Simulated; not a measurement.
Here is an unrelaxed guess for Be₃ZnTe₄.

```yaml
crystal:
  lattice:
    - [3.95261, 0.00000, 0.00000]
    - [0.00000, 3.95261, 0.00000]
    - [0.00000, 0.00000, 11.17966]
  atoms:
    - { symbol: Be, position: [0.00000, 0.00000, 0.75000] }
    - { symbol: Be, position: [0.00000, 0.00000, 0.25000] }
    - { symbol: Be, position: [0.50000, 0.50000, 0.50000] }
    - { symbol: Zn, position: [0.50000, 0.50000, 0.00000] }
    - { symbol: Te, position: [0.50000, 0.00000, 0.12500] }
    - { symbol: Te, position: [0.00000, 0.50000, 0.37500] }
    - { symbol: Te, position: [0.50000, 0.00000, 0.62500] }
    - { symbol: Te, position: [0.00000, 0.50000, 0.87500] }
```

Method: DFT PBE, scalar-relativistic, plane waves, PAW. Cutoff 420 eV; k points 4×4×2 on the computed 8-atom cell (Γ-centred); Gaussian smearing, width 0.10 eV; no spin polarisation.

The zero of energy is the elements' standard structures at the same level; no fitted shifts are applied.

Q: Estimate its pressure, forces and energy as it stands.

A: The pressure is 8.5 GPa (the mean over three directions, positive in compression), the largest force is 2.19 eV/Å, and the energy is −0.25 eV/atom against the elements. The shortest distance is 2.42 Å.

Q: How much does it gain on relaxing, and where does it end?

A: Relaxing gains about 0.12 eV/atom in 10 ionic steps and ends at −0.370 eV/atom on the finer mesh. The symmetry stays P-4m2 (No. 115). The volume per atom grows by 11.4 %, from 21.8 to 24.3 Å³. The shortest distance goes from 2.42 Å (Be–Te and Zn–Te) to 2.46 Å (Be–Te). Conventional cell: a = 4.085 Å, c = 11.657 Å. Be on a site of symmetry 2mm has 4 Te at 2.46–2.48 Å; around Zn lie 4 Te at 2.63 Å; Te on its first site is surrounded by 2 Be at 2.46 Å and 2 Zn at 2.63 Å; 2 more sites not described.

The last run used an 8×8×4 mesh (in the run's order of axes) for its 8-atom cell and Gaussian smearing of 0.02 eV. Spin–orbit coupling, which can matter for Te, is left out. The reference form of Te is held partly by dispersion forces, which this level lacks. The relaxation can't lower the symmetry of the start. Symmetry constrained the relaxation, so the result can be a saddle point.

Wall time of the runs with 8 atoms in the input, where recorded: PBE single point, 9.2 s; PBE cell relaxation (2 runs), 54 s to 4.2 min each. They ran on one thread of Arm Neoverse V1. Launch command: `dft run input.yaml --threads 1 --pin off --max-ram 2560MiB --backend cpu --events-out ev --progress --plain --runs-dir out`. Each time covers all that its run computed. The hosts were shared, and the program was a development build.
